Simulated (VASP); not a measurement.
InAs:

```
In As
1.0
     4.25854    0.00000    0.00000
     0.00000    6.02249    0.00000
     0.00000    0.00000    4.39131
In As
2 2
Direct
  0.00000 0.00000 0.00000
  0.50000 0.50000 0.50000
  0.00000 0.25000 0.50000
  0.50000 0.75000 0.00000
```

The cell was built by a generator and isn't the measured one.

| Property | Result |
| --- | --- |
| Program | VASP 6.6.1 |
| Task | relaxation of cell and atoms |
| Functional | LDA |
| Potentials or basis | VASP PAW LDA potentials, release 64 (In_d, As) |
| Cutoff | 600 eV |
| k mesh | 7 × 5 × 7 |
| Occupations | gaussian, width 0.02 eV |
| Spin | no spin polarisation |

At the start: pressure -1.4 GPa; volume 28.16 Å³/atom.

Where does the relaxation end?

Over 5 steps the energy falls by 8.2 meV/atom and the volume is 27.40 Å³/atom (-2.7 %); space group F-43m (No. 216, to 0.05 Å).

Step by step:
| step | energy change (eV) | largest force (eV/Å) | pressure (GPa) | volume (Å³) |
| --- | --- | --- | --- | --- |
| 1 | 0.0000 | 0.2145 | -1.40 | 112.62 |
| 2 | -0.0306 | 0.1327 | 0.15 | 109.50 |
| 3 | -0.0317 | 0.0722 | -0.12 | 109.99 |
| 4 | -0.0326 | 0.0366 | -0.01 | 109.80 |
| 5 | -0.0329 | 0.0011 | 0.10 | 109.61 |

Final structure:
```
CELL_PARAMETERS angstrom
4.25854 0.00000 0.00000
0.00000 6.02249 0.00000
0.00000 0.00000 4.27388
ATOMIC_POSITIONS crystal
In 0.00000 0.00037 0.00000
In 0.50000 0.50037 0.50000
As 0.00000 0.24963 0.50000
As 0.50000 0.74963 0.00000
```

Run time: the LDA cell relaxation behind this (4 atoms in its input) took 6.3 min on one MPI rank of AMD EPYC 7R13 (Zen 3). Command: `mpirun -np 1 vasp_std > vasp.out`. The host was shared with other jobs.
